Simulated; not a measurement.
Method: DFT PBE, scalar-relativistic, plane waves, PAW. All cells share a 420 eV cutoff and Γ-centred k meshes spaced at most about 0.3 Å⁻¹ (about 0.25 or finer for metals, 2π included). No spin polarisation.

All energies are static (0 K, no zero-point motion).

Compare these two cells of Sn₂H, each relaxed at this level.

1.

```
Sn H
1.0
     3.61941    0.00000    0.00000
    -1.80970    3.13450    0.00000
     0.00000    0.00000   10.75618
Sn H
4 2
Direct
  0.00000 0.00000 0.50000
  0.00000 0.00000 0.00000
  0.66667 0.33333 0.25000
  0.33333 0.66667 0.75000
  0.66667 0.33333 0.75000
  0.33333 0.66667 0.25000
```

2.

```
Sn H
1.0
     3.50397    0.00000    0.00000
    -1.75198    3.03453    0.00000
     0.00000    0.00000   12.21853
Sn H
4 2
Direct
  0.00000 0.00000 0.74660
  0.00000 0.00000 0.25340
  0.00000 0.00000 0.50000
  0.00000 0.00000 0.00000
  0.33333 0.66667 0.50000
  0.66667 0.33333 0.50000
```

Question: Which is lower in energy, and by how much?

Answer: Cell 1 is lower, by 74 meV/atom. Cell 1 has space group P6_3/mmc (No. 194), 20.3 Å³/atom and no gap on its mesh; cell 2 has space group P6/mmm (No. 191), 21.7 Å³/atom and no gap. Counting H atoms around Sn (those within 1.25 times the shortest such distance or 1.15 times the sum of covalent radii; the shortest distance is added where it is long for a bond; a slash parts the counts of unlike sites), cell 1 has Sn 3/6 from 3.4 Å and cell 2 has Sn 6/6 from 3.6 Å/12+12 from 6.4 Å. The denser one is the lower, and pressure would at first widen the difference. Even the lower one lies +0.34 eV/atom against the reference forms of the elements (uncorrected), so neither is stable at this level. Both come from invented guesses. The lowest form computed isn't among them: it has space group P1 (No. 1), 23.5 Å³/atom and lies 104 meV/atom below the best shown.

With hydrogen, zero-point motion can shift such differences by 10 meV/atom or more. Cells relaxed within their symmetry can be saddle points. Some candidate types were left out of the draw beforehand, so a known form may be missing.
